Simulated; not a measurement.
Computed with DFT PBE, scalar-relativistic, plane waves, PAW. All cells share a 420 eV cutoff and Γ-centred k meshes spaced about 0.3 Å⁻¹ or finer (0.25 for metals, 2π included). Collinear spin where magnetic atoms keep a moment.

Relaxed structures of Ga₃Mo, with energies over the first row. Coordination counts all near atoms (those within 1.25 times the shortest distance at each site; a plus sign parts nearer from farther groups; a slash parts the counts of unlike sites).

| # | form | sites | V (Å³/atom) | coordination | ΔE (meV/atom) | moments |
| --- | --- | --- | --- | --- | --- | --- |
| 1 | P4_2/mnm | Ga 4c, 8j; Mo 4f | 19.9 | Ga 3+5/2+8, Mo 9 | 0 | no moments |
| 2 | Ni3Sn (D0_19) type, P6_3/mmc | Ga 6h; Mo 2d | 15.6 | Ga 12, Mo 12 | 178 | no moments |

A further structure, relaxed alike (ferromagnetic moments up to 0.6 μB):

```
Ga Mo
1.0
    -1.90817    1.90817    4.24915
     1.90817   -1.90817    4.24915
     1.90817    1.90817   -4.24915
Ga Mo
3 1
Direct
  0.75000 0.25000 0.50000
  0.25000 0.75000 0.50000
  0.50000 0.50000 0.00000
  0.00000 0.00000 0.00000
```

Question: Where does it fall in the ranking, and at what energy?

Answer: It falls between rows 1 and 2, 36 meV/atom above row 1, with space group I4/mmm (No. 139) and 15.5 Å³/atom; it is of the TiAl3 (D0_22) type. Counting all near atoms, this cell has Ga 12, Mo 12 and row 1 has Ga 3+5/2+8, Mo 9. Around Ga on a site of symmetry -4m2 lie 8 Ga at 2.70–2.86 Å and 4 Mo at 2.86 Å; around Ga on a site of symmetry 4/mmm lie 4 Mo at 2.70 Å and 8 Ga at 2.86 Å; around Mo lie 12 Ga at 2.70–2.86 Å.

Another magnetic order may lie lower. Trial moments fell under 0.15 μB along the way in P4_2/mnm and P6_3/mmc; another start might hold them. Cells relaxed within their symmetry can be saddle points.

Wall times, where recorded: PBE single point (2 runs, 8 to 16 atoms), 76 s to 4.3 min each; PBE cell relaxation (3 runs, 4 to 16 atoms), 2 to 12 min each. They ran on one thread of Intel Xeon at 2.5 GHz (Skylake/Cascade Lake). Launch command: `dft run input.yaml --threads 1 --pin off --max-ram 2560MiB --backend cpu --events-out ev --progress --plain --runs-dir out`. This isn't a like-for-like benchmark. The hosts were shared with other jobs. The program was a development build.
